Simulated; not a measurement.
**PbS (WC type): a single-point run**

Aim: a sound single-point run of PbS (WC type). The structure is shown as the input types it.

Program: an electronic-structure code. Level of theory: DFT r2SCAN, scalar-relativistic, plane waves, PAW. These are calculated values, not measurements.

## (1) The system as given

The structure is hexagonal, space group P-6m2 (No. 187). The conventional cell has a = 4.048 Å, b = 4.048 Å, c = 3.784 Å, α = 90.00°, β = 90.00°, γ = 120.00°. Around Pb (site symmetry -6m2) lie 6 S at 3.01 Å. Around S (site symmetry -6m2) lie 6 Pb at 3.01 Å.

Coordinates:

```cif
data_structure
_symmetry_space_group_name_H-M 'P-6m2'
_symmetry_Int_Tables_number 187
_cell_length_a 4.0482
_cell_length_b 4.0482
_cell_length_c 3.7842
_cell_angle_alpha 90.000
_cell_angle_beta 90.000
_cell_angle_gamma 120.000
_cell_volume 53.71
loop_
_atom_site_label
_atom_site_type_symbol
_atom_site_symmetry_multiplicity
_atom_site_Wyckoff_symbol
_atom_site_fract_x
_atom_site_fract_y
_atom_site_fract_z
_atom_site_occupancy
Pb1 Pb 1 a 0.00000 0.00000 0.00000 1
S1 S 1 f 0.66667 0.33333 0.50000 1
```

## (2) The run

Contents of input.yaml:

```yaml
crystal:
  lattice:
    - [4.048187894914, -2.886767576527e-11, 0.0]
    - [-2.024093947432, 3.505833556302, 0.0]
    - [0.0, 0.0, 3.7841695152]
  atoms:
    - { symbol: Pb, position: [-3.700743415525e-17, 0.0, 0.0] }
    - { symbol: S, position: [0.6666666666667, 0.3333333333333, 0.5] }
basis:
  ecutwfc: 500
  ecutrho_ratio: 2
kpoints:
  mp_grid: { grid: [10, 10, 10] }
hamiltonian:
  xc: r2scan
scf:
  occupations: { method: gaussian, width: 0.05 }
  max_iter: 100
output:
  forces: true
  stress: true
```

Run with:

```
> dft run input.yaml --threads 2 --pin off --max-ram 2662MiB --backend cpu --events-out ev --progress --plain --runs-dir out
```

**Question.** How will this run end, and is anything wrong with its input?

The run converged and reported no error, with warnings (cutoff below recommended). Its log warns: «basis.ecutrho_ratio = 2 (ecutrho = 1000 eV) is below the records' recommended 2000 eV»

In the input, basis.ecutrho_ratio is 2. The risk: density grid too coarse. It still converged here, which does not make the setting sound.

Run again and compare: set basis.ecutrho_ratio to 4.

Run times: of two timed runs behind this (inputs of 2 atoms), the shorter needed 5.4 s of wall time and the longer 32 s, on 2 threads of Arm Neoverse V2. Among them: r2SCAN single point, 32 s. The hosts were shared, so the times are rough. The program was a development build.
